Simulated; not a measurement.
Method: DFT PBE, scalar-relativistic, plane waves, PAW, and for the lanthanide a 4f-in-core norm-conserving potential. All cells share a 690 eV cutoff and Γ-centred k meshes spaced at most about 0.3 Å⁻¹ (about 0.25 or finer for metals, 2π included). No spin polarisation in the final relaxations.

All energies are static (0 K, no zero-point motion).

Two forms of HoAl3Br were relaxed alike.

A.

```
CELL_PARAMETERS angstrom
2.61697 -5.51258 0.00000
2.61697 5.51258 0.00000
0.00000 0.00000 5.88165
ATOMIC_POSITIONS crystal
Ho 0.00000 0.00000 0.00000
Al 0.00000 0.00000 0.50000
Al 0.00000 0.50000 0.00000
Al 0.50000 0.00000 0.00000
Br 0.50000 0.50000 0.50000
```

B.

```
CELL_PARAMETERS angstrom
5.07830 0.00000 0.00000
0.00000 5.07830 0.00000
0.00000 0.00000 5.07830
ATOMIC_POSITIONS crystal
Ho 0.50000 0.50000 0.50000
Al 0.50000 0.00000 0.00000
Al 0.00000 0.50000 0.00000
Al 0.00000 0.00000 0.50000
Br 0.00000 0.00000 0.00000
```

Question: Which would you expect to be lower, and how large is the difference?

Answer: A is lower, by 42 meV/atom. A has space group Cmmm (No. 65), 33.9 Å³/atom and no gap on its mesh; B has the antiperovskite type, space group Pm-3m (No. 221), 26.2 Å³/atom and no gap. Counting Al or Ho atoms around Br (for each partner element, those within 1.25 times its shortest distance or 1.15 times the sum of covalent radii, where it is the nearest in units of that sum or under 1.3; a plus sign parts groups by distance over the sum of covalent radii), A has Br 2+4 and B has Br 6. The lower one is the more open, so pressure narrows the difference. Even the lower one lies +0.49 eV/atom against the reference forms of the elements (uncorrected), so neither is stable at this level. Both come from invented guesses. A third cell relaxed alike, in P4mm, lies 0.76 eV/atom below the lower of the two.

A magnetic state wasn't ruled out in cells without spin, among them Cmmm. Cells relaxed within their symmetry can be saddle points.

The lanthanide is trivalent by construction, without f bands, f moments or other valences.

Run times: 3 of the runs behind this (PBE cell relaxation; inputs of 5 atoms) took 88 s to 6.5 min of wall time each, on one thread of Intel Xeon at 2.5 GHz (Skylake/Cascade Lake). Launch command: `dft run input.yaml --threads 1 --pin off --max-ram 2560MiB --backend cpu --events-out ev --progress --plain --runs-dir out`. The hosts were shared, and the program was a development build.
